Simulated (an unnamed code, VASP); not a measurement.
## ZnSe (ZnSe(110), zinc blende) in two plane-wave programs

Aim: how closely do two programs agree when they are given the same cell, functional and k mesh? Of the first pair: The structure shown is the start of the unnamed-code relaxation below; VASP solves that cell, so the two are compared at the walk's first step.

Method: plane waves, with VASP 6.6.1 beside it; PBE, in the unnamed code.

**1. The starting structure**

The cell holds 22 atoms: 11 Se and 11 Zn. Cell: a = 4.008 Å, b = 5.668 Å, c = 36.039 Å, α = 90.0°, β = 90.0°, γ = 90.0°. Vacuum lies along c.

**2. The unnamed code: relaxation, PBE**

The unnamed code runs on its default PAW (the set named soft_2) files.

The two programs are compared at the cell with which this relaxation starts, whose forces are those of its first step.

input.yaml reads:

```yaml
crystal:
  lattice:
    - [4.0078812358, 0.0, 0.0]
    - [0.0, 5.668, 0.0]
    - [0.0, 0.0, 36.0394061788]
  atoms:
    - { symbol: Se, position: [0.5, 0.5, 0.2219792402] }
    - { symbol: Zn, position: [0.0, 0.75, 0.2219792402] }
    - { symbol: Se, position: [0.0, 0.0, 0.2775833921] }
    - { symbol: Zn, position: [0.5, 0.25, 0.2775833921] }
    - { symbol: Se, position: [0.5, 0.5, 0.3331875441] }
    - { symbol: Zn, position: [0.0, 0.75, 0.3331875441] }
    - { symbol: Se, position: [0.0, 0.0, 0.3887916961] }
    - { symbol: Zn, position: [0.5, 0.25, 0.3887916961] }
    - { symbol: Se, position: [0.5, 0.5, 0.444395848] }
    - { symbol: Zn, position: [0.0, 0.75, 0.444395848] }
    - { symbol: Se, position: [0.0, 0.0, 0.5] }
    - { symbol: Zn, position: [0.5, 0.25, 0.5] }
    - { symbol: Zn, position: [0.0, 0.75, 0.555604152] }
    - { symbol: Se, position: [0.5, 0.5, 0.555604152] }
    - { symbol: Se, position: [0.0, 0.0, 0.6112083039] }
    - { symbol: Zn, position: [0.5, 0.25, 0.6112083039] }
    - { symbol: Se, position: [0.5, 0.5, 0.6668124559] }
    - { symbol: Zn, position: [0.0, 0.75, 0.6668124559] }
    - { symbol: Se, position: [0.0, 0.0, 0.7224166079] }
    - { symbol: Zn, position: [0.5, 0.25, 0.7224166079] }
    - { symbol: Se, position: [0.5, 0.5, 0.7780207598] }
    - { symbol: Zn, position: [0.0, 0.75, 0.7780207598] }
hamiltonian:
  xc: pbe
kpoints:
  mp_grid: { grid: [8, 6, 1] }
scf:
  occupations: { method: fermi_dirac, width: 0.01 }
  convergence: { dr2_threshold: 1.0e-09 }
output:
  eigenvalues: true
  write_potential: true
  write_density: true
  volumetric_format: npy
  elf: true
efield:
  axis: 3
  dipole_correction: true
relax:
  f_tol: 0.015
  max_steps: 60
  constraints: [{ sites: [10, 11, 8, 9, 13] }]
checkpoint:
  write: pbe.run
  compress: false
  write_wavefunctions: false
```

Started as:

```console
> dft run input.yaml --threads 16 --pin off --max-ram 32768MiB --backend cpu --events-out ev --progress --plain --runs-dir out
```

Numbers of over 12 decimals in the logs are rounded to 6 here.

What it wrote:

```text
Engine: dft, aarch64-unknown-linux-gnu
Pseudopotentials: kind: paw
Pseudopotential: Se, paw, valence charge 16, recommended cutoff 420 eV (normal), Se.paw
Pseudopotential: Zn, paw, valence charge 12, recommended cutoff 420 eV (normal), Zn.paw
Functional definition: PBE
  parameter kappa = 0.804
  parameter beta = 0.066725
  exchange = pbe_x(kappa = kappa, mu = beta*pi^2/3)
  correlation = pbe_c(beta = beta)
Crystal: 22 atoms, lattice volume = 818.695 Å³
Basis set: ecut = 420 eV, 16083 PW (Γ), exchange–correlation on 54×80×486 points (8 copies of the dense FFT grid, shifted against one another)
Bands: 185, of which v1, the nominal top of the filled ones, is band 154 counted from 1 (153 counted from 0)
Symmetry: 2 space group operations
k-points: 20 of 48 (time reversal used)
Non-local potential: Se, projectors of the file, l = 0: 2, l = 1: 2, l = 2: 3, l = 3: 1
Non-local potential: Zn, projectors of the file, l = 0: 2, l = 1: 2, l = 2: 3, l = 3: 1
PAW form: soft (Blöchl's): semilocal exchange-correlation on the pseudo side does not see the compensation charge
PAW one-centre angular grid: Se, 590 points (default); XC on 64 Gauss nodes
PAW one-centre angular grid: Zn, 590 points (default); XC on 64 Gauss nodes
Initial density: superposition of atomic densities (neutral atoms: chi_scale 0, normalization atom), corrected by the library's trained network
Initial wavefunctions: pseudopotential atomic-orbital guess
Functional: x = pbe(κ = 0.804, μ = 0.219515), c = pbe(β = 0.066725)
SCF iter   1: F=—  HF=-96682.970923 eV  |F-HF|=—  |Δ(HF+E_count)|=         —  Δρ=8.72e-4  dr2=2.36e-2  ethr=1.77e-3  p=0.000 e·Å  D=3.05e-13 V/Å  ΔV_dip=-0.00 eV  dr2_dipole=5.83e-7  V_vac-E_F(+/−)=4.50/4.50 eV  ⟨swp⟩=7.2  Hψ=15614  notcnv=0  defer=203
efield: sawtooth ramp at fractional position 0.9500 (placed from the atoms, in the widest stretch of the axis that holds none; the zero of the levels goes with the place), width 0.1000; the density the first Hamiltonian is built on has a dipole p = 0.000 e·Å; the dipole correction subtracts the counter field D = 3.05e-13 V/Å, which shifts the + side's vacuum level by -0.00 eV against the − side's; the planar-averaged density in the ramp window peaks in size at 1.1e-5 e/Å³
preconditioner: auto → Resta (q_TF=auto, 2.318 Å⁻¹)  ε∞=3.9  [insulator: Δε(μ)=1.126 eV  Ē_g=10.707 eV  σ=0.010 eV  W_gap=1.00  n_scr=184 (ndim 8)  ℏωp=18.3 eV  f_vac=0.394  D(μ)=0.00/eV (n_scr^D=0)  ε∞_Penn≈3.9  vacuum switching on, ρ_ref=8.3e-3 e/Å³]
SCF iter   2: F=—  HF=-96682.968885 eV  |F-HF|=—  |Δ(HF+E_count)|=   2.04e-3  Δρ=4.28e-4  dr2=2.52e-3  ethr=7.68e-6  p=-0.000 e·Å  D=-6.56e-5 V/Å  ΔV_dip=0.00 eV  dr2_dipole=6.50e-7  V_vac-E_F(+/−)=4.59/4.58 eV  ⟨swp⟩=3.6  Hψ=7057  notcnv=0  defer=507
SCF iter   3: F=—  HF=-96682.969328 eV  |F-HF|=—  |Δ(HF+E_count)|=   4.43e-4  Δρ=2.02e-4  dr2=4.54e-4  ethr=8.18e-7  p=0.000 e·Å  D=4.19e-5 V/Å  ΔV_dip=-0.00 eV  dr2_dipole=2.66e-7  V_vac-E_F(+/−)=4.60/4.60 eV  ⟨swp⟩=2.0  Hψ=5486  notcnv=0  defer=507
SCF iter   4: F=—  HF=-96682.969499 eV  |F-HF|=—  |Δ(HF+E_count)|=   1.71e-4  Δρ=1.13e-4  dr2=9.11e-5  ethr=1.47e-7  p=-0.000 e·Å  D=-7.92e-6 V/Å  ΔV_dip=0.00 eV  dr2_dipole=9.87e-9  V_vac-E_F(+/−)=4.61/4.61 eV  ⟨swp⟩=2.0  Hψ=5441  notcnv=0  defer=507
SCF iter   5: F=—  HF=-96682.969468 eV  |F-HF|=—  |Δ(HF+E_count)|=   3.15e-5  Δρ=3.97e-5  dr2=1.49e-5  ethr=2.96e-8  p=-0.000 e·Å  D=-5.10e-6 V/Å  ΔV_dip=0.00 eV  dr2_dipole=3.94e-9  V_vac-E_F(+/−)=4.62/4.62 eV  ⟨swp⟩=2.0  Hψ=4960  notcnv=0  defer=507
SCF iter   6: F=—  HF=-96682.969722 eV  |F-HF|=—  |Δ(HF+E_count)|=   2.54e-4  Δρ=1.53e-5  dr2=2.46e-6  ethr=4.84e-9  p=0.000 e·Å  D=3.95e-6 V/Å  ΔV_dip=-0.00 eV  dr2_dipole=2.17e-9  V_vac-E_F(+/−)=4.62/4.62 eV  ⟨swp⟩=2.0  Hψ=5373  notcnv=0  defer=507
SCF iter   7: F=—  HF=-96682.969725 eV  |F-HF|=—  |Δ(HF+E_count)|=   2.88e-6  Δρ=5.23e-6  dr2=2.32e-7  ethr=7.97e-10  p=-0.000 e·Å  D=-1.66e-6 V/Å  ΔV_dip=0.00 eV  dr2_dipole=4.22e-10  V_vac-E_F(+/−)=4.62/4.62 eV  ⟨swp⟩=2.0  Hψ=5333  notcnv=0  defer=507
SCF iter   8: F=—  HF=-96682.969725 eV  |F-HF|=—  |Δ(HF+E_count)|=   4.40e-7  Δρ=4.60e-6  dr2=1.06e-7  ethr=7.53e-11  p=0.000 e·Å  D=1.82e-6 V/Å  ΔV_dip=-0.00 eV  dr2_dipole=4.52e-10  V_vac-E_F(+/−)=4.62/4.62 eV  ⟨swp⟩=2.0  Hψ=5873  notcnv=0  defer=507
SCF iter   9: F=—  HF=-96682.969725 eV  |F-HF|=—  |Δ(HF+E_count)|=   2.46e-8  Δρ=1.02e-6  dr2=8.16e-9  ethr=3.43e-11  p=0.000 e·Å  D=3.70e-7 V/Å  ΔV_dip=-0.00 eV  dr2_dipole=1.88e-11  V_vac-E_F(+/−)=4.62/4.62 eV  ⟨swp⟩=2.0  Hψ=4953  notcnv=0  defer=507
SCF iter  10: F=—  HF=-96682.969725 eV  |F-HF|=—  |Δ(HF+E_count)|=   1.17e-8  Δρ=3.48e-7  dr2=1.14e-9  ethr=2.65e-12  p=-0.000 e·Å  D=-3.62e-7 V/Å  ΔV_dip=0.00 eV  dr2_dipole=1.88e-11  V_vac-E_F(+/−)=4.62/4.62 eV  ⟨swp⟩=2.0  Hψ=5873  notcnv=0  defer=507
[...]
k-point 1: bands = [... 150 lower, 1.6928, 1.7314, 1.7663, 1.7906, 4.0545, 4.2399, 4.5517, 4.8661, ... 27 higher]
  k-point 2: bands = [... 150 lower, 1.3824, 1.4061, 1.4202, 1.4343, 4.6562, 4.7017, 4.7778, 4.8697, ... 27 higher]
  k-point 19: bands = [... 150 lower, 0.9862, 0.9977, 1.1727, 1.1926, 4.4942, 4.6463, 4.8339, 5.2598, ... 27 higher]
--- Relaxed structure (6 steps of the walk, 6 accepted, 0 SCFs on fresh bases) ---
  F+E_penalty+E_count = -96683.96816955 eV   max|allowed force component| = 6.121e-3 eV/Å
  atoms:
    - { symbol: Se, position: [0.500000, 0.480744, 0.212537] }
    - { symbol: Zn, position: [0.0, 0.682787, 0.231006] }
    - { symbol: Se, position: [0.0, 0.00301206, 0.275222] }
    - { symbol: Zn, position: [0.500000, 0.258726, 0.271125] }
    - { symbol: Se, position: [0.500000, 0.497696, 0.330066] }
    - { symbol: Zn, position: [0.0, 0.752707, 0.331947] }
    - { symbol: Se, position: [0.0, 0.000406689, 0.388042] }
    - { symbol: Zn, position: [0.500000, 0.254483, 0.387190] }
    - { symbol: Se, position: [0.500000, 0.500000, 0.444396] }
    - { symbol: Zn, position: [0.0, 0.75, 0.444396] }
    - { symbol: Se, position: [0.0, 0.0, 0.500000] }
    - { symbol: Zn, position: [0.500000, 0.250000, 0.500000] }
    - { symbol: Zn, position: [0.0, 0.752482, 0.556250] }
    - { symbol: Se, position: [0.500000, 0.500000, 0.555604] }
    - { symbol: Se, position: [0.0, 0.00217816, 0.612404] }
    - { symbol: Zn, position: [0.500000, 0.256526, 0.612911] }
    - { symbol: Se, position: [0.500000, 0.498884, 0.670175] }
    - { symbol: Zn, position: [0.0, 0.753802, 0.668427] }
    - { symbol: Se, position: [0.0, 0.00428874, 0.725109] }
    - { symbol: Zn, position: [0.500000, 0.260032, 0.729128] }
    - { symbol: Se, position: [0.500000, 0.481882, 0.787741] }
    - { symbol: Zn, position: [0.0, 0.684021, 0.769312] }
```

It took 8 min on 16 threads of Arm Neoverse N1, shared host; peak memory 10 GiB.

Reading the cycles: dr2 is the Hartree energy of the density residual (eV), the measure of convergence; HF is the Harris–Foulkes estimate of the energy, which meets the free energy F at convergence.

(Part 1 of 3 ends here.)

[Lines on the potential files, build, host, timing and source positions are cut from VASP's logs without a mark.]

[Logs are printed without paths, hosts, clocks, repeated set-up lines and the standing remarks that a program may print on its own settings, such as how far it seeks lower states.]

[Hosts, paths, dates, database ids (printed as entryN), source tags and the programs' standing remarks are cut or masked in the printed files.]

[VASP runs that did not converge can be left out without a line of their own.]
